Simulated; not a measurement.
## Settings compared: MoBr2

Launch command:

```bash
dft run input.yaml --threads 1 --pin off --max-ram 2560MiB --backend cpu --events-out ev --progress --plain --runs-dir out
```

The input file (plane waves):

```yaml
crystal:
  lattice:
    - [6.443577, 0.0, 0.0]
    - [0.0, 7.144669, 0.0]
    - [0.0, 0.0, 3.762169]
  atoms:
    - { symbol: Mo, position: [0.0, 0.0, 0.0] }
    - { symbol: Mo, position: [0.5, 0.5, 0.5] }
    - { symbol: Br, position: [0.278, 0.362, 0.0] }
    - { symbol: Br, position: [0.722, 0.638, 0.0] }
    - { symbol: Br, position: [0.778, 0.138, 0.5] }
    - { symbol: Br, position: [0.222, 0.862, 0.5] }
  symmetry: { tolerance: 0.0003 }
kpoints:
  mp_grid: { grid: [3, 3, 5], shift: [0, 0, 0] }
magnetization:
  spin_polarized: false
scf:
  occupations: { method: fermi_dirac, width: 0.0422 }
hamiltonian:
  pseudopotentials: { kind: paw }
  xc: pbe
basis:
  ecutwfc: 420
output:
  forces: true
  stress: true
  eigenvalues: true
```

Origin of the cell: a known structure type with other elements, at an estimated volume, so it need not be a known compound.

Output of this run (shortened):

```
Pseudopotentials: kind: paw
Pseudopotential: Mo, paw, valence charge 14, recommended cutoff 420 eV (normal), Mo.paw
Pseudopotential: Br, paw, valence charge 7, recommended cutoff 420 eV (normal), Br.paw
Functional definition: PBE
  exchange = pbe_x(kappa = kappa, mu = beta*pi^2/3)
  correlation = pbe_c(beta = beta)
Crystal: 6 atoms, lattice volume = 173.200 Å³
Basis set: ecut = 420 eV, 3399 PW (Γ), exchange–correlation on 90×96×54 points (8 copies of the dense FFT grid, shifted against one another)
Bands: 34, of which v1, the nominal top of the filled ones, is band 28 counted from 1 (27 counted from 0)
Symmetry: 8 space group operations
Space group: Pnnm (ITA 58), of the structure as read, at distance tolerance 1.7e-3 Å
k-points: 12 of 45
[… 4 lines left out …]
Initial density: superposition of atomic densities (neutral atoms: chi_scale 0, normalization atom), corrected by the library's trained network
Functional: x = pbe(κ = 0.804, μ = 0.219515), c = pbe(β = 0.066725)
SCF iter   1: F=—  HF=-21042.841038 eV  Δρ=9.48e-3  dr2=8.96e-2
SCF iter   2: F=—  HF=-21042.860872 eV  Δρ=1.17e-2  dr2=1.51e-1
SCF iter   3: F=—  HF=-21042.826298 eV  Δρ=2.55e-3  dr2=1.01e-2
SCF iter   4: F=—  HF=-21042.825025 eV  Δρ=1.44e-3  dr2=3.25e-3
SCF iter   5: F=—  HF=-21042.824371 eV  Δρ=4.77e-4  dr2=6.49e-4
SCF iter   6: F=—  HF=-21042.824274 eV  Δρ=1.21e-4  dr2=2.23e-5
SCF iter   7: F=—  HF=-21042.824295 eV  Δρ=3.69e-5  dr2=1.56e-6
SCF iter   8: F=—  HF=-21042.824296 eV  Δρ=1.60e-5  dr2=2.99e-7
SCF iter   9: F=-21042.824296 eV  HF=-21042.824296 eV  Δρ=4.52e-6  dr2=2.39e-8
SCF 1 converged in 9 iterations: F = -21042.824296 eV  dr2 = 2.39e-8
SCF converged after 9 iterations
Free energy (F): -21042.824296 eV
Harris-Foulkes:  -21042.824296 eV  (|F-HF|=2.58e-10)
Internal energy: -21042.751527 eV  (E = F + TS)
E sigma→0 (E₀):  -21042.787911 eV
Entropy (-TS):   -0.072768 eV (-12.128 meV/atom)
Fermi energy:    6.871851 eV
--- Per-component energies (eV) ---
  E_band       = -532.127326
  E_kinetic    = 1409.567613
  E_local      = -4337.372161  (includes V_loc(G=0)·N_el)
  E_nonlocal   = 573.058563
  E_hartree    = 1510.296294
  E_xc         = -1416.214243
  E_vxc        = -860.931873  (∫ρ·V_xc dr)
  E_paw        = -15391.746476  (= ΣΔE_a)
  E_vpaw       = -337.044588  (= ΣTr[D̂ρ^β])
  E_aug_tail   = 0.000106  (compensation charges beyond the density's cutoff)
  E_ewald      = -3390.341224
  E_smearing   = -0.072768  (= −TS)
  Σ components = -21042.824296   (vs F -21042.824296, Δ=0.00e0)
--- Forces (eV/Å), atoms counted from 1 ---
  atom   1  Mo     0.000000     0.000000     0.000000
  atom   2  Mo     0.000000     0.000000    -0.000000
  atom   3  Br    -0.558079    -0.569733     0.000000
  atom   4  Br     0.558079     0.569733    -0.000000
  atom   5  Br    -0.558079     0.569733     0.000000
  atom   6  Br     0.558079    -0.569733    -0.000000
  max |Σ_I F_I| component: 1.11e-16 eV/Å
--- Stress (GPa, compression-positive) ---
       -1.850053       0.000000       0.000000
        0.000000      -4.853509       0.000000
        0.000000       0.000000      -2.707799
  P = ⅓ Tr σ = -3.1371 GPa (-31.371 kbar)
```

The same input was run again with these changes:

1. `accuracy` default → medium; `scf.n_extra_bands` default → 16
2. `scf.mixing.algorithm` default → broyden; `scf.mixing.beta` default → 0.5; `scf.mixing.preconditioner` default → kerker
3. `hamiltonian.xc` pbe → revpbe; `kpoints.mp_grid.grid` [3, 3, 5] → [2, 2, 2]; `hamiltonian.dispersion` default → d3bj
4. `scf.max_iter` default → 3

| run | end | SCF iterations | P (GPa) | max force component (eV/Å) | moment (μB) | ΔE(σ→0) (meV/atom) |
| --- | --- | --- | --- | --- | --- | --- |
| base | converged | 9 | -3.14 | 0.570 | – | 0 |
| 1 | converged | 8 | -3.14 | 0.570 | – | 0.00 |
| 2 | converged | 9 | -3.14 | 0.570 | – | 0.00 |
| 3 | converged | 9 | -6.15 | 0.446 | – | – |
| 4 | SCF not converged | 3 | – | – | – | – |

Energies are compared only where functional, datasets, charge and starting cell are the same.

Not properties of the system: run 3 (too coarse or loose: `kpoints.mp_grid.grid` = [2, 2, 2]).

Caveats of the base run: no moments, though an odd count or open d shells may carry them; the k mesh is coarse if the cell is a metal.

Run 3: forces of this functional can be a tenth off on datasets made under PBE.

The base run took 5 s on 1 thread of Arm Neoverse V1 (shared host), peak memory 0.39 GiB, from the program's own first density.
